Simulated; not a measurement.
These are results of DFT PBE, scalar-relativistic, plane waves, PAW, not measurements. Each cell gets a short relaxation within its symmetry: 420 eV, a coarse mesh through Γ, smearing of 0.15 eV, at most 16 steps to 0.08 eV/Å and 0.8 GPa. No spin polarisation. Energies are free energies per atom, good to about 0.1 eV/atom between metallic cells, end volumes are rough, and groups of ends are read at 0.1 Å.

Two unrelaxed guesses for RbPd4N3:

A.

```
Rb Pd N
1.0
     4.95371    0.00000    0.00000
    -2.47685    4.29003    0.00000
     0.00000    0.00000    7.15618
Rb Pd N
1 4 3
Direct
  0.00000 0.00000 0.50000
  0.33333 0.66667 0.24341
  0.66667 0.33333 0.24341
  0.66667 0.33333 0.75659
  0.33333 0.66667 0.75659
  0.33333 0.66667 0.00000
  0.66667 0.33333 0.00000
  0.00000 0.00000 0.00000
```

B.

```
Rb Pd N
1.0
     7.90994    0.00000    0.00000
     0.00000    3.55775    2.63533
     0.00000   -3.55775    2.63533
Rb Pd N
1 4 3
Cartesian
  3.9550 0.0000 2.7675
  6.7939 -1.8997 3.2968
  1.1161 1.8997 3.2968
  6.7939 1.8997 3.2968
  1.1161 -1.8997 3.2968
  5.7029 0.0000 1.2378
  2.2070 0.0000 1.2378
  0.0000 0.0000 3.6626
```

Question: Which is lower as given, and which after relaxing?

Answer: As given, B is lower by 0.32 eV/atom. Relaxed, B is lower by 0.95 eV/atom, so the order holds. A goes from P6/mmm at 19.0 Å³/atom to P6/mmm at 17.8 Å³/atom and gains 0.06 eV/atom. B goes from Amm2 at 18.5 Å³/atom to Amm2 at 19.1 Å³/atom and gains 0.70 eV/atom. The closest pair in A goes from Pd–N at 1.74 Å to Pd–N at 1.81 Å. The closest pair in B goes from Pd–N at 2.07 Å to Pd–N at 1.84 Å. At the end: counting N atoms around Pd and Rb (those within 1.25 times the shortest such distance or 1.15 times the sum of covalent radii), A has Rb 2, Pd 1 and B has Rb 2, Pd 2.

Timing: of two of the runs behind this (PBE cell relaxation; inputs of 8 atoms), the shorter took 15 s of wall time and the longer 58 s, on one thread of Intel Xeon 6975P-C (Granite Rapids). Launch command: `dft run input.yaml --threads 1 --pin off --max-ram 2560MiB --backend cpu --events-out ev --progress --plain --runs-dir out`. The hosts were shared, and the program was a development build.
